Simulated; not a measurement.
Input

```yaml
crystal:
  lattice:
    - [-1.4704540388, 1.4704540388, 1.4704540388]
    - [1.4704540388, -1.4704540388, 1.4704540388]
    - [1.4704540388, 1.4704540388, -1.4704540388]
  atoms:
    - { symbol: Co, position: [0.0, 0.0, 0.0], spin: 1.868 }
hamiltonian:
  xc: revpbe
  pseudopotentials:
    kind: paw
    paw:
      Co: "pseudopotentials/Co.paw"
basis:
  ecutwfc: 420
  fft_grid_basis: typed
kpoints:
  mp_grid: { grid: [17, 17, 17], shift: [0, 0, 0] }
magnetization:
  spin_polarized: true
scf:
  occupations: { method: fermi_dirac, width: 0.05 }
  lower_state_search: "off"
output:
  stress: true
  write_density: true
  write_potential: true
  elf: true
  volumetric_format: npy
```

Output

```
Engine: dft, x86_64-unknown-linux-gnu
Pseudopotentials: kind: paw
Pseudopotential: Co, paw, valence charge 17, recommended cutoff 420 eV (normal) 
Functional definition: revPBE
  parameter kappa = 1.245
  parameter beta = 0.06672455060314922
  exchange = pbe_x(kappa = kappa, mu = beta*pi^2/3)
  correlation = pbe_c(beta = beta)
Crystal: 1 atoms, lattice volume = 12.718 Å³
Basis set: ecut = 420 eV, 249 PW (Γ)
Bands: 14, of which v1, the nominal top of the filled ones, is band 9 counted from 1 (8 counted from 0)
Symmetry: 48 space group operations
Space group: Im-3m (ITA 229), of the structure as read, at distance tolerance 2.3e-5 Å
Magnetic group: BNS 229.140 (UNI 1642), of the structure as read, at distance tolerance 2.3e-5 Å
k-points: 165 of 4913
Non-local potential: Co, projectors of the file, l = 0: 3, l = 1: 2, l = 2: 3, l = 3: 1
PAW form: soft (Blöchl's): semilocal exchange-correlation on the pseudo side does not see the compensation charge
PAW frozen core: Co, regenerated for the run's functional, and the local potential with it (the file was generated under x = pbe(κ = 0.804, μ = 0.2195149727645171), c = pbe(β = 0.06672455060314922))
PAW one-centre angular grid: Co, 590 points (default); XC on 64 Gauss nodes
Initial density: superposition of atomic densities (chi_scale 0.1, normalization cell)
Starting moments: Σ|m| = 1.868 μB on 1 of 1 site
Initial wavefunctions: pseudopotential atomic-orbital guess
Functional: x = revpbe(κ = 1.245, μ = 0.2195149727645171), c = pbe(β = 0.06672455060314922)
iter 1 solved again at ethr=5.79e-5 eV; its pass at ethr=3.10e-3 eV (dr2=9.83e-3 eV) is discarded
SCF iter   1: F=—  HF=-5129.327900 eV  |F-HF|=—  |Δ(HF+E_count)|=         —  Δρ=4.47e-2 (↑3.05e-2 ↓4.47e-2)  dr2=9.85e-3  dr2_m=1.58e-1  M=1.787 μB ∫|m|=1.824 μB  β_m=1.00  ethr=5.79e-5  ⟨swp⟩=1.0  Hψ=30243  notcnv=0
SCF iter   2: F=—  HF=-5129.367011 eV  |F-HF|=—  |Δ(HF+E_count)|=   3.91e-2  Δρ=1.77e-2 (↑8.96e-3 ↓1.77e-2)  dr2=8.28e-3  dr2_m=1.32e-2  M=1.778 μB ∫|m|=1.904 μB  β_m=1.00  ethr=5.79e-5  ⟨swp⟩=2.9  Hψ=10028  notcnv=0
SCF iter   3: F=—  HF=-5129.402127 eV  |F-HF|=—  |Δ(HF+E_count)|=   3.51e-2  Δρ=8.23e-3 (↑8.23e-3 ↓2.84e-3)  dr2=6.83e-3  dr2_m=1.48e-3  M=1.775 μB ∫|m|=1.934 μB  β_m=1.00  ethr=4.87e-5  ⟨swp⟩=2.0  Hψ=9368  notcnv=0  defer=1
SCF iter   4: F=—  HF=-5129.439178 eV  |F-HF|=—  |Δ(HF+E_count)|=   3.71e-2  Δρ=9.75e-3 (↑9.75e-3 ↓3.54e-3)  dr2=9.22e-3  dr2_m=1.30e-3  M=1.784 μB ∫|m|=1.954 μB  β_m=1.00  ethr=4.02e-5  ⟨swp⟩=2.3  Hψ=8277  notcnv=0  defer=14
SCF iter   5: F=—  HF=-5129.454941 eV  |F-HF|=—  |Δ(HF+E_count)|=   1.58e-2  Δρ=3.65e-3 (↑3.12e-3 ↓3.65e-3)  dr2=1.57e-4  dr2_m=1.13e-3  M=1.801 μB ∫|m|=1.975 μB  β_m=1.00  ethr=4.02e-5  ⟨swp⟩=2.4  Hψ=8140  notcnv=0  defer=15
SCF iter   6: F=—  HF=-5129.465698 eV  |F-HF|=—  |Δ(HF+E_count)|=   1.08e-2  Δρ=2.82e-3 (↑1.15e-3 ↓2.82e-3)  dr2=3.24e-4  dr2_m=3.11e-4  M=1.810 μB ∫|m|=1.987 μB  β_m=1.00  ethr=9.21e-7  ⟨swp⟩=2.1  Hψ=7284  notcnv=0  defer=15
SCF iter   7: F=—  HF=-5129.473160 eV  |F-HF|=—  |Δ(HF+E_count)|=   7.46e-3  Δρ=1.72e-3 (↑6.18e-4 ↓1.72e-3)  dr2=1.05e-4  dr2_m=1.50e-4  M=1.816 μB ∫|m|=1.995 μB  β_m=1.00  ethr=9.21e-7  ⟨swp⟩=2.3  Hψ=7361  notcnv=0  defer=15
SCF iter   8: F=—  HF=-5129.477498 eV  |F-HF|=—  |Δ(HF+E_count)|=   4.34e-3  Δρ=1.49e-3 (↑4.25e-4 ↓1.49e-3)  dr2=9.41e-5  dr2_m=8.99e-5  M=1.821 μB ∫|m|=2.001 μB  β_m=0.30  ethr=6.16e-7  ⟨swp⟩=2.2  Hψ=7145  notcnv=0  defer=15
Mixer restart at iter 8: flushing history
spin-set hold released at iteration 8 (site moments contracting): the magnetisation degrees of freedom join the quasi-Newton model from the next iteration; the mixer history was flushed
SCF iter   9: F=—  HF=-5129.480377 eV  |F-HF|=—  |Δ(HF+E_count)|=   2.88e-3  Δρ=1.45e-3 (↑1.08e-3 ↓1.45e-3)  dr2=2.09e-5  dr2_m=1.65e-4  M=1.823 μB ∫|m|=2.005 μB  β_m=0.65  ethr=5.54e-7  ⟨swp⟩=2.1  Hψ=6389  notcnv=0  defer=15
SCF iter  10: F=—  HF=-5129.484138 eV  |F-HF|=—  |Δ(HF+E_count)|=   3.76e-3  Δρ=3.91e-3 (↑9.00e-4 ↓3.91e-3)  dr2=1.54e-3  dr2_m=3.04e-4  M=1.839 μB ∫|m|=2.024 μB  β_m=0.57  ethr=1.23e-7  ⟨swp⟩=2.9  Hψ=8859  notcnv=0  defer=16
SCF iter  11: F=—  HF=-5129.483852 eV  |F-HF|=—  |Δ(HF+E_count)|=   2.86e-4  Δρ=1.52e-3 (↑1.52e-3 ↓5.50e-4)  dr2=1.13e-4  dr2_m=9.88e-5  M=1.836 μB ∫|m|=2.023 μB  β_m=0.68  ethr=1.23e-7  ⟨swp⟩=2.7  Hψ=8636  notcnv=0  defer=16
SCF iter  12: F=—  HF=-5129.483883 eV  |F-HF|=—  |Δ(HF+E_count)|=   3.08e-5  Δρ=2.61e-4 (↑2.61e-4 ↓1.07e-4)  dr2=2.30e-6  dr2_m=3.54e-6  M=1.837 μB ∫|m|=2.025 μB  β_m=0.84  ethr=1.23e-7  ⟨swp⟩=2.5  Hψ=7791  notcnv=0  defer=16
iter 13 did not close the SCF: its close was put off for a magnetic moment that had not settled (scf_convergence_deferred on its scf_iter line)
SCF iter  13: F=-5129.483885 eV  HF=-5129.483885 eV  |F-HF|=3.01e-9  |Δ(HF+E_count)|=   1.52e-6  Δρ=2.64e-5 (↑2.64e-5 ↓9.43e-6)  dr2=2.06e-8  dr2_m=3.68e-8  M=1.838 μB ∫|m|=2.026 μB  β_m=0.92  ethr=5.88e-10  ⟨swp⟩=6.4  Hψ=26580  notcnv=0
SCF iter  14: F=-5129.483885 eV  HF=-5129.483885 eV  |F-HF|=2.39e-10  |Δ(HF+E_count)|=   2.07e-8  Δρ=1.95e-6 (↑1.74e-6 ↓1.95e-6)  dr2=1.36e-11  dr2_m=3.79e-10  M=1.838 μB ∫|m|=2.026 μB  ethr=1.21e-10  ⟨swp⟩=4.9  Hψ=22451  notcnv=0
SCF 1 converged in 14 iterations: F = -5129.483885 eV  dr2 = 1.36e-11
SCF converged after 14 iterations
Magnetization: 1.8377 μB (9.4188 up, 7.5812 down)
Absolute magnetization: 2.0257 μB (∫|ρ↑−ρ↓|, with the PAW one-centre terms)
Spin contamination: 0.0406 ħ² per cell (⟨S²⟩ above its minimum at these occupations)
Per-site moments (μB) at R_I (Å): [(1.9250627645021527, 1.0505967059760388)]
Free energy (F): -5129.483885 eV
Harris-Foulkes:  -5129.483885 eV  (|F-HF|=2.39e-10)
Internal energy: -5129.470414 eV  (E = F + TS)
E sigma→0 (E₀):  -5129.477149 eV
Entropy (-TS):   -0.013471 eV (-13.471 meV/atom)
Fermi energy:    15.866285 eV
--- Per-component energies (eV) ---
  E_band       = -296.592084
  E_kinetic    = 448.697581
  E_local      = -3054.621111  (includes V_loc(G=0)·N_el)
  E_nonlocal   = 454.872216
  E_hartree    = 1272.584953
  E_xc         = -157.439758
  E_vxc        = -202.770346  (∫ρ·V_xc dr)
  E_paw        = -1518.704090  (= ΣΔE_a)
  E_vpaw       = -487.940362  (= ΣTr[D̂ρ^β])
  E_aug_tail   = 0.000092  (compensation charges beyond the density's cutoff)
  E_ewald      = -2574.827342
  E_core_change = -0.032954  (= ΣΔE_core)
  E_smearing   = -0.013471  (= −TS)
  E_closure    = -0.000000  (closes the sum)
  Σ components = -5129.483885   (vs F -5129.483885, Δ=0.00e0)
--- Stress (GPa, compression-positive) ---
      -16.672278      -0.000000      -0.000000
       -0.000000     -16.672278      -0.000000
       -0.000000       0.000000     -16.672278
  P = ⅓ Tr σ = -16.6723 GPa (-166.723 kbar)
--- Band table (eV; the first three rows and the last of 330) ---
  k-point 0 ↑: bands = ["-80.7587", "-43.8510", "-43.8510", "-43.8510", "7.3801", "12.9514", "12.9514", "12.9514", "13.7135", "13.7135", "39.4117", "39.4117", "39.4117", "43.5133"]
  k-point 1 ↑: bands = ["-80.7576", "-43.8572", "-43.8531", "-43.8509", "7.5095", "12.9237", "12.9503", "13.0084", "13.6870", "13.7157", "38.2522", "39.1331", "39.2017", "42.2300"]
  k-point 2 ↑: bands = ["-80.7549", "-43.8749", "-43.8593", "-43.8508", "7.8912", "12.8449", "12.9358", "13.1745", "13.6297", "13.7226", "35.7710", "38.1727", "38.7242", "40.3486"]
  k-point 164 ↓: bands = ["-78.3788", "-41.7090", "-41.7079", "-41.7079", "12.8066", "12.8192", "16.5216", "16.5216", "16.5601", "23.7875", "24.3774", "24.3774", "30.1081", "30.4316"]
```

Cost: the revPBE equation of state behind this took 1.8 s of wall time on 2 threads (processor not recorded). The program was a development build.
